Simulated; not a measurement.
Level of theory: DFT PBE, scalar-relativistic, plane waves, PAW. All cells share a 420 eV cutoff and Γ-centred k meshes spaced about 0.3 Å⁻¹ or finer (0.25 for metals, 2π included). No spin polarisation in the final relaxations.

All energies are static (0 K, no zero-point motion). All come from trial cells, and lower structures may exist.

Problem. Which of these relaxed structures of TeW is the lowest in energy?
A.

```cif
data_structure
_symmetry_space_group_name_H-M 'R-3m:H'
_symmetry_Int_Tables_number 166
_cell_length_a 3.3367
_cell_length_b 3.3367
_cell_length_c 30.7186
_cell_angle_alpha 90.000
_cell_angle_beta 90.000
_cell_angle_gamma 120.000
_cell_volume 296.19
loop_
_atom_site_label
_atom_site_type_symbol
_atom_site_symmetry_multiplicity
_atom_site_Wyckoff_symbol
_atom_site_fract_x
_atom_site_fract_y
_atom_site_fract_z
_atom_site_occupancy
Te1 Te 6 c 0.66667 0.33333 0.93056 1
W1 W 6 c 0.33333 0.66667 0.80393 1
```

B.

```cif
data_structure
_symmetry_space_group_name_H-M 'P6_3/m'
_symmetry_Int_Tables_number 176
_cell_length_a 9.5573
_cell_length_b 9.5573
_cell_length_c 4.5624
_cell_angle_alpha 90.000
_cell_angle_beta 90.000
_cell_angle_gamma 120.000
_cell_volume 360.90
loop_
_atom_site_label
_atom_site_type_symbol
_atom_site_symmetry_multiplicity
_atom_site_Wyckoff_symbol
_atom_site_fract_x
_atom_site_fract_y
_atom_site_fract_z
_atom_site_occupancy
Te1 Te 6 h 0.72786 0.61164 0.25000 1
W1 W 6 h 0.05438 0.87173 0.25000 1
```

C.

```cif
data_structure
_symmetry_space_group_name_H-M 'P4/nmm:1'
_symmetry_Int_Tables_number 129
_cell_length_a 3.9026
_cell_length_b 3.9026
_cell_length_c 7.5034
_cell_angle_alpha 90.000
_cell_angle_beta 90.000
_cell_angle_gamma 90.000
_cell_volume 114.28
loop_
_atom_site_label
_atom_site_type_symbol
_atom_site_symmetry_multiplicity
_atom_site_Wyckoff_symbol
_atom_site_fract_x
_atom_site_fract_y
_atom_site_fract_z
_atom_site_occupancy
Te1 Te 2 c 0.50000 0.00000 0.73830 1
W1 W 2 a 0.50000 0.50000 0.00000 1
```

Solution. B. It has space group P6_3/m (No. 176); the next, C, with space group P4/nmm (No. 129), lies 0.31 eV/atom higher. Counting Te atoms around W (those within 1.25 times the shortest such distance or 1.15 times the sum of covalent radii, 1.27 where that leaves under three), the lowest and the next both have W 4.

Weakly bound directions are ill-defined at this level, which has no dispersion term (P6_3/m, P4/nmm, R-3m), and this can change margins and order among such cells. These runs have no spin–orbit coupling, which can matter for Te and W. With atoms moved at random, P6_3/m came back. Without a clear test, and held by symmetry: P4/nmm and R-3m. Some structure types and database cells were kept out of the candidates from the start, so a known form may be missing.

Timing: 6 of the runs behind this (PBE cell relaxation; inputs of 4 to 12 atoms) took 11 s to 6.2 min of wall time each (median 67 s), on one thread of Intel Xeon 6975P-C (Granite Rapids). Launch command: `dft run input.yaml --threads 1 --pin off --max-ram 2560MiB --backend cpu --events-out ev --progress --plain --runs-dir out`. The hosts were shared, so the times are rough. The program was a development build.
